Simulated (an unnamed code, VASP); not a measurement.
Two plane-wave programs on Cr

The input INCAR:

```
SYSTEM = Cr
PREC = Accurate
ENCUT = 520
EDIFF = 1E-6
ISMEAR = -1
SIGMA = 0.1
LREAL = .False.
LASPH = .True.
NELM = 60
ALGO = Normal
ISIF = 2
LWAVE = .False.
LCHARG = .True.
GGA = B5
ALDAX = 1.0
AGGAX = 1.0
AGGAC = 1.0
ALDAC = 0.0
LELF = .True.
LVHAR = .True.
NBANDS = 19
```

Contents of KPOINTS:

```
regular mesh
0
Gamma
  12 12 12
  0 0 0
```

POSCAR

```
Cr
1.0
    0.0000000000      2.4805560725      2.4805560725
    2.4805560725      0.0000000000      2.4805560725
    2.4805560725      2.4805560725      0.0000000000
Cr
2
Direct
    0.1250000000      0.1250000000      0.1250000000
    0.8750000000      0.8750000000      0.8750000000
```

Input for the unnamed code:

```yaml
crystal:
  lattice:
    - [0.0, 2.4805560725, 2.4805560725]
    - [2.4805560725, 0.0, 2.4805560725]
    - [2.4805560725, 2.4805560725, 0.0]
  atoms:
    - { symbol: Cr, position: [0.125, 0.125, 0.125] }
    - { symbol: Cr, position: [0.875, 0.875, 0.875] }
hamiltonian:
  xc: blyp
  pseudopotentials:
    kind: paw
    paw:
      Cr: "pseudopotentials/Cr.paw"
basis:
  ecutwfc: 420
  fft_grid_basis: typed
kpoints:
  mp_grid: { grid: [12, 12, 12], shift: [0, 0, 0] }
magnetization:
  spin_polarized: false
scf:
  occupations: { method: fermi_dirac, width: 0.1 }
  lower_state_search: "off"
output:
  stress: true
  write_density: true
  write_potential: true
  elf: true
  volumetric_format: npy
```

Alike in both runs: task single point; functional BLYP; k mesh 12 × 12 × 12; occupations fermi-dirac, width 0.1 eV; no spin polarisation.

```csv
,VASP,unnamed code
version,VASP 6.6.1,unnamed code
potentials or method,"VASP PAW PBE potentials, release 64 (Cr_pv)","plane waves (420 eV) with PAW, scalar-relativistic"
plane-wave cutoff (eV),520,420
valence electrons in the cell,24,28
```

The unnamed code gave:

| Item | Value |
| --- | --- |
| pressure (GPa) | 15.0 |

Q: Estimate VASP's values.

A: Pressure (GPa): 15.6.

The two sets of potentials don't hold the same shells in valence.

Caveats: so large a pressure means that the cell lies far from this level's equilibrium, or that cutoff or potentials fall short (VASP); the potentials were made for another functional, which shifts forces and pressure (VASP); the run has no spin polarisation. Spin polarisation is off, so any magnetic state and its effect on volume and gap are missing.

Cost of the runs:

- unnamed code: 0.87 s of wall time on 2 threads of an Intel Xeon 6975P-C (Granite Rapids), started by `dft run input.yaml --threads 2 --pin off --max-ram 5120MiB --backend cpu --events-out ev --progress --plain --runs-dir out`.

Each run was timed once on a host shared with other jobs, which can slow it. A run may also have computed things that aren't shown. The unnamed code was a development build.
